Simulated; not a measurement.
## Two states of CoF$_{2}$

```
Co F
1.0
     4.77402    0.00000    0.00000
     0.00000    4.77402    0.00000
     0.00000    0.00000    3.24240
Co F
2 4
Cartesian
  0.0000 0.0000 0.0000
  2.3870 2.3870 1.6212
  1.4561 1.4561 0.0000
  0.9309 3.8431 1.6212
  3.3179 3.3179 0.0000
  3.8431 0.9309 1.6212
```

Single point with PBE, with U_eff = 1.9 eV on Co d (all-electron-ortho-atomic projectors). Cutoff 420 eV, PAW datasets, 5×5×7 Γ-centred k mesh, fermi-dirac filling (width 0.0139 eV).

State A: Co1 up, Co2 up (collinear spin). State B: Co1 down, Co2 up (collinear spin).

Q: Compare the two self-consistent states.

A: State B is lower by 7.2 meV an atom at zero smearing.

| state | free energy (meV/atom) | largest moment in a small sphere (μB) | net moment (μB/cell) | gap on mesh (eV) | pressure (GPa) | largest force (eV/Å) |
| --- | --- | --- | --- | --- | --- | --- |
| A | 7.2 | 2.61 | 6.00 | 2.23 | -1.0 | 0.02 |
| B | 0.0 | 2.59 | 0.00 | 2.31 | -1.2 | 0.03 |

Origin: a known structure type with other elements, at an estimated volume, so it need not be a known compound. Caveats: gaps of Fe, Co and Ni magnets come out low on these datasets; an odd or shifted mesh can miss the band edges, so this level's true gap may be smaller.

Time and hardware: of two timed runs behind this (inputs of 6 atoms), the shorter needed 62 s of wall time and the longer 3 min, on one thread (processor not recorded). The program was a development build.
